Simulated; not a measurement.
EuF₂, relaxed from a CdCl2-type start to space group Fm-3m (read at 0.02 Å)

Method: PBE+U (U_eff = 6 eV on Eu 4f), scalar-relativistic; collinear spin; PAW, 420 eV, Γ-centred 6×6×6 mesh, 0.05 eV Gaussian smearing; PAW files: the program's generated set soft_2.

```yaml
crystal:
  lattice:
    - [2.08734, 1.20513, 3.41354]
    - [-2.08734, 1.20513, 3.41354]
    - [0.00000, -2.41026, 3.41354]
  atoms:
    - { symbol: Eu, position: [0.00000, 0.00000, 0.00000] }
    - { symbol: F, position: [0.24989, 0.24989, 0.24989] }
    - { symbol: F, position: [0.75011, 0.75011, 0.75011] }
```

The start was a prototype's sites filled with these elements; the Crystallography Open Database holds the compound in this structure.

Starting moments: Eu 7.5 μB on each such atom, all parallel.

The open shells were started in several ways at this geometry:
- carried from the relaxation
- from atoms, symmetry kept, no search for lower states
- from atoms, default search
- from atoms, wider search

Q: Do they end in different states?

A: No. All 4 end within 0.5 meV/atom, with a gap of 2.54 eV, spin moments Eu 6.79 μB and occupations Eu1 up: 1.00 1.00 1.00 1.00 1.00 1.00 1.00; Eu1 down: 0.00 0.00 0.00 0.00 0.00 0.00 0.01.

For elements this heavy, spin–orbit coupling would shift levels and gaps; it isn't included here. Site moments are of spin, integrated over atomic spheres.

Run times: 5 of the runs behind this (inputs of 3 atoms) needed 2.8 to 29 s of wall time each (median 8.3 s), on 2 threads of Arm Neoverse V1. Launch command: `dft run input.yaml --threads 2 --pin off --max-ram 2662MiB --backend cpu --events-out ev --progress --plain --runs-dir out`. The hosts were shared, and the program was a development build.
